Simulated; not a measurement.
Structure: In₃PN₂, ordered on the zincblende lattice (Imm2) with 6 atoms a cell, at its r2SCAN minimum. The symmetry is Imm2 (No. 44, orthorhombic); a = 3.737 Å, b = 11.271 Å, c = 5.262 Å in the conventional setting, 18.47 Å³ an atom. N has 4 In at 2.17–2.21 Å; In has 3 N at 2.17–2.21 Å and 1 P at 2.54 Å; P has 4 In at 2.50–2.54 Å; In has 2 N at 2.18 Å and 2 P at 2.50 Å.

The questions ask for values computed with a PAW code on this geometry. All values are calculated for a non-magnetic cell, which may be hypothetical.

Q: What gap does r2SCAN give, and where are the band edges?

A: r2SCAN gives no gap: the lowest nominally empty band dips 0.01 eV below the top of the last filled one (its bottom at Γ, the top at X), so the cell is a metal or semimetal at this level.

Q: How does the gap change from r2SCAN to PBE (8×8×8)?

A: PBE gives no gap: the lowest nominally empty band dips 0.04 eV below the top of the last filled one (its bottom at S–Γ (0.80 of the way from S), the top at X), so the cell is a metal or semimetal at this level.

Q: What does PBE+SOC give for the gap (8×8×8 mesh)?

A: With PBE+SOC the bands overlap by 0.03 eV (counted from 1, band 54 peaks at X and band 55 bottoms out at S–Γ (0.80 of the way from S)): no gap. Spin-orbit coupling itself accounts for +0.011 eV.

Only the levels marked +SOC include spin-orbit coupling.

Cost: 5 timed runs behind this (inputs of 6 atoms) needed 19 s to 1.7 min of wall time each (median 85 s), on 4 threads of Arm Neoverse V1. For example: PBE band structure, 19 s; r2SCAN single point, 29 s; PBE relaxation, 85 s; r2SCAN relaxation, 1.7 min. Each time covers all that its run computed. The hosts were shared, so the times are rough. The program was a development build.
